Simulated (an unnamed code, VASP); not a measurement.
## Two plane-wave programs on AlRu

Contents of INCAR:

```
SYSTEM = AlRu
PREC = Accurate
ENCUT = 520
EDIFF = 1E-7
ISMEAR = -1
SIGMA = 0.05
LREAL = .FALSE.
LASPH = .TRUE.
NELM = 80
ALGO = Normal
ISIF = 2
LWAVE = .FALSE.
LCHARG = .FALSE.
GGA = PE
NBANDS = 16
```

KPOINTS

```
regular mesh
0
G
  9 9 7
  0 0 0
```

File POSCAR:

```
AlRu
1.0
    2.8507109300      0.0000000000      0.0000000000
    0.0000000000      2.8507109300      0.0000000000
    0.0000000000      0.0000000000      3.8660285800
Al Ru
1 1
Direct
    0.5000000000      0.5000000000      0.5000000000
    0.0000000000      0.0000000000      0.0000000000
```

Contents of input.yaml:

```yaml
crystal:
  lattice:
    - [2.85071093, 0.0, 0.0]
    - [0.0, 2.85071093, 0.0]
    - [0.0, 0.0, 3.86602858]
  atoms:
    - { symbol: Al, position: [0.5, 0.5, 0.5] }
    - { symbol: Ru, position: [0.0, 0.0, 0.0] }
hamiltonian:
  xc: pbe
  pseudopotentials: { kind: paw }
kpoints:
  mp_grid: { grid: [9, 9, 7] }
scf:
  occupations: { method: fermi_dirac, width: 0.05 }
output:
  forces: true
  stress: true
  eigenvalues: true
```

The cell was built by a generator and needn't be a form met in nature.

Alike in both runs: task single point; functional PBE; k mesh 9 × 9 × 7; occupations fermi-dirac, width 0.05 eV; no spin polarisation.

```csv
,VASP,unnamed code
version,VASP 6.6.1,unnamed code
potentials or method,"VASP PAW PBE potentials, release 64 (Al, Ru_pv)",unnamed-code PAW
plane-wave cutoff (eV),520,420
valence electrons in the cell,17,19
```

VASP gave:

| Property | Result |
| --- | --- |
| gap on the k mesh at the Fermi level (eV) | none |
| pressure (GPa) | -17.1 |
| largest component of the traceless stress (GPa) | 8.12 |

**Question.** Estimate the unnamed code's values.

**Answer.** gap on the k mesh at the Fermi level (eV): none; pressure (GPa): -17.0; largest component of the traceless stress (GPa): 8.12.

A gap of «none» marks a metal or a gap that the smearing closes. The functional is the same, so the differences come from potentials, cutoffs and numerics. The two sets of potentials don't hold the same shells in valence.

Caveats: so large a pressure means that the cell lies far from this level's equilibrium, or that cutoff or potentials fall short.

Run times:

- unnamed code: 1 s of wall time on 1 thread of an Intel Xeon at 2.3 GHz, started by `dft run input.yaml --threads 1 --pin off --max-ram 3584MiB --backend cpu --events-out ev --progress --plain --runs-dir out`.

Each time is that of a single run on a host shared with other jobs, which can slow it. A time includes anything else that the run computed. The unnamed code was a development build. These times show the scale of the cost.
